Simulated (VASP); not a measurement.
## NiH: density of states with PBEsol

NiH:

```
Ni H
1.0
     2.50864    0.00000    0.00000
     0.00000    2.50864    0.00000
     0.00000    0.00000    2.50864
Ni H
1 1
Direct
  0.00000 0.00000 0.00000
  0.50000 0.50000 0.50000
```

The cell was built by a generator and needn't be a form met in nature.

```json
{"Program": "VASP 6.6.1", "Task": "density of states", "Functional": "PBEsol", "Potentials or basis": "VASP PAW PBE potentials, release 64 (Ni, H)", "Cutoff": "520 eV", "k mesh": "13 × 13 × 13", "Occupations": "fermi-dirac, width 0.1 eV", "Spin": "no spin polarisation", "Dipole correction": "no", "k mesh for the DOS": "20 × 20 × 20", "Occupations for the DOS": "tetrahedron", "Further INCAR settings": "ALGO = Normal; EDIFF = 1e-06; NBANDS = 12"}
```

The valence electrons inside the program's atomic spheres are Ni 9.17; H 0.40.

Levels at points of the mesh, in eV from the Fermi level:
```csv
k point,band 3,band 4,band 5,band 6,band 7,band 8,band 9,band 10
"(0.00, 0.00, 0.00)",-2.71,-0.18,-0.18,-0.18,10.84,14.51,14.51,14.51
"(0.50, 0.00, 0.00)",-2.35,-1.03,-1.03,-0.10,2.12,13.60,20.35,21.46
"(0.50, 0.50, 0.00)",-0.82,-0.82,0.36,2.66,2.83,2.83,7.97,22.69
"(0.50, 0.50, 0.50)",-2.68,0.29,0.40,0.40,8.90,8.90,8.90,12.66
```

States per cell in windows of 1 eV (zero at the Fermi level; states under -8 eV left out):
| from (eV) | total | Ni1_d | Ni1_p | Ni1_s | H2_s | H2_p | H2_d |
| --- | --- | --- | --- | --- | --- | --- | --- |
| -8.0 | 0.24 | 0.01 | 0.03 | 0.05 | 0.04 | 0.00 | 0.00 |
| -7.0 | 0.43 | 0.04 | 0.06 | 0.05 | 0.08 | 0.00 | 0.00 |
| -6.0 | 0.71 | 0.20 | 0.07 | 0.02 | 0.14 | 0.00 | 0.00 |
| -5.0 | 0.25 | 0.11 | 0.01 | 0.00 | 0.04 | 0.00 | 0.00 |
| -4.0 | 0.20 | 0.11 | 0.01 | 0.03 | 0.01 | 0.00 | 0.00 |
| -3.0 | 2.39 | 1.99 | 0.05 | 0.11 | 0.01 | 0.01 | 0.00 |
| -2.0 | 2.45 | 2.18 | 0.06 | 0.02 | 0.00 | 0.01 | 0.00 |
| -1.0 | 4.11 | 3.85 | 0.06 | 0.03 | 0.01 | 0.00 | 0.00 |
| 0.0 | 0.64 | 0.48 | 0.04 | 0.01 | 0.04 | 0.00 | 0.00 |
| 1.0 | 0.33 | 0.16 | 0.02 | 0.00 | 0.07 | 0.00 | 0.00 |
| 2.0 | 0.46 | 0.22 | 0.04 | 0.09 | 0.01 | 0.00 | 0.00 |
| 3.0 | 0.54 | 0.16 | 0.09 | 0.10 | 0.03 | 0.01 | 0.00 |
| 4.0 | 0.60 | 0.12 | 0.10 | 0.11 | 0.07 | 0.01 | 0.00 |
| 5.0 | 0.44 | 0.07 | 0.09 | 0.07 | 0.06 | 0.01 | 0.00 |
| 6.0 | 0.43 | 0.05 | 0.13 | 0.04 | 0.05 | 0.01 | 0.00 |
| 7.0 | 0.43 | 0.05 | 0.15 | 0.02 | 0.05 | 0.01 | 0.00 |

Wall time 16 s on 1 thread of Intel(R) Xeon(R) 6975P-C (Granite Rapids), with other jobs on the host, peak memory 0.18 GiB.

 Spin polarisation is off, so any magnetic state and its effect on volume and gap are missing.
